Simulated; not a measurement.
# CaCl₂ (3R-MoS2 type): G0W0 against its settings

CaCl₂ in the 3R-MoS2 structure, relaxed with r2SCAN+rVV10; one-shot G0W0 without spin-orbit coupling. No spin polarisation and no zero-point or thermal motion; the cell was built from a prototype and may be hypothetical.

```
CELL_PARAMETERS angstrom
1.94189 1.12115 6.21490
-1.94189 1.12115 6.21490
0.00000 -2.24230 6.21490
ATOMIC_POSITIONS crystal
Ca 0.00005 0.00005 0.00005
Cl 0.41975 0.41975 0.41975
Cl 0.24687 0.24687 0.24687
```

Gaps are read over the mesh points alone. G0W0 here is at a finite number of bands, screening cutoff and k mesh, not at the basis limit.
```json
{"start": "PBE", "potentials": "PAW", "frequency model": "contour deformation", "mesh": "4×4×4", "empty bands": "131", "screening cutoff (eV)": "80", "Kohn-Sham gap (eV)": "4.31", "G0W0 gap (eV)": "6.89", "rough cost": "110 core-seconds"}
{"start": "PBE", "potentials": "PAW", "frequency model": "contour deformation", "mesh": "4×4×4", "empty bands": "305", "screening cutoff (eV)": "140", "Kohn-Sham gap (eV)": "4.31", "G0W0 gap (eV)": "7.07", "rough cost": "8 core-minutes"}
{"start": "PBE", "potentials": "PAW", "frequency model": "contour deformation", "mesh": "4×4×4", "empty bands": "561", "screening cutoff (eV)": "210", "Kohn-Sham gap (eV)": "4.31", "G0W0 gap (eV)": "7.17", "rough cost": "40 core-minutes"}
{"start": "HSE06", "potentials": "PAW", "frequency model": "contour deformation", "mesh": "4×4×4", "empty bands": "305", "screening cutoff (eV)": "140", "Kohn-Sham gap (eV)": "5.72", "G0W0 gap (eV)": "7.62", "rough cost": "15 core-minutes"}
{"start": "LDA", "potentials": "PAW", "frequency model": "contour deformation", "mesh": "4×4×4", "empty bands": "305", "screening cutoff (eV)": "140", "Kohn-Sham gap (eV)": "4.04", "G0W0 gap (eV)": "6.91", "rough cost": "9 core-minutes"}
{"start": "r2SCAN", "potentials": "PAW", "frequency model": "contour deformation", "mesh": "4×4×4", "empty bands": "305", "screening cutoff (eV)": "140", "Kohn-Sham gap (eV)": "4.77", "G0W0 gap (eV)": "7.41", "rough cost": "12 core-minutes"}
{"start": "PBE", "potentials": "PAW", "frequency model": "Godby-Needs pole", "mesh": "4×4×4", "empty bands": "305", "screening cutoff (eV)": "140", "Kohn-Sham gap (eV)": "4.31", "G0W0 gap (eV)": "7.05", "rough cost": "11 core-minutes"}
{"start": "PBE", "potentials": "PAW", "frequency model": "contour deformation", "mesh": "6×6×6", "empty bands": "131", "screening cutoff (eV)": "80", "Kohn-Sham gap (eV)": "4.32", "G0W0 gap (eV)": "6.88", "rough cost": "17 core-minutes"}
{"start": "PBE", "potentials": "norm-conserving", "frequency model": "contour deformation", "mesh": "4×4×4", "empty bands": "305", "screening cutoff (eV)": "140", "Kohn-Sham gap (eV)": "4.32", "G0W0 gap (eV)": "7.07", "rough cost": "16 core-minutes"}
```

Over the mesh points the PBE gap of 4.31 eV becomes a quasiparticle gap of 7.17 eV (direct at Γ), a change of +2.86 eV. Renormalisation factors Z lie between 0.78 and 0.84.

Raising bands and cutoff together moves the gap by +0.18 eV (80 to 140 eV), then +0.10 eV (140 to 210 eV); the last step is still large, so the basis limit isn't reached. Starting from HSE06 (5.72 eV against PBE's 4.31 eV) gives 7.62 eV, +0.55 eV from G0W0@PBE at the same screening cutoff. Starting from LDA (4.04 eV against PBE's 4.31 eV) gives 6.91 eV, -0.16 eV from G0W0@PBE at the same screening cutoff. Starting from r2SCAN (4.77 eV against PBE's 4.31 eV) gives 7.41 eV, +0.34 eV from G0W0@PBE at the same screening cutoff. The Godby-Needs plasmon pole differs from contour deformation by -0.02 eV. A 6×6×6 mesh in place of 4×4×4 changes the opening over PBE by -0.01 eV (the gap on the mesh by -0.01 eV). Norm-conserving potentials (wave cutoff 925 eV against 420 eV) shift the quasiparticle gap by 0.00 eV and the PBE gap by +0.01 eV. r2SCAN runs take a wave cutoff of 500 eV.

Hardware used for the timed runs behind this: 2 threads of Arm Neoverse V1. The hosts were shared, and the program was a development build.
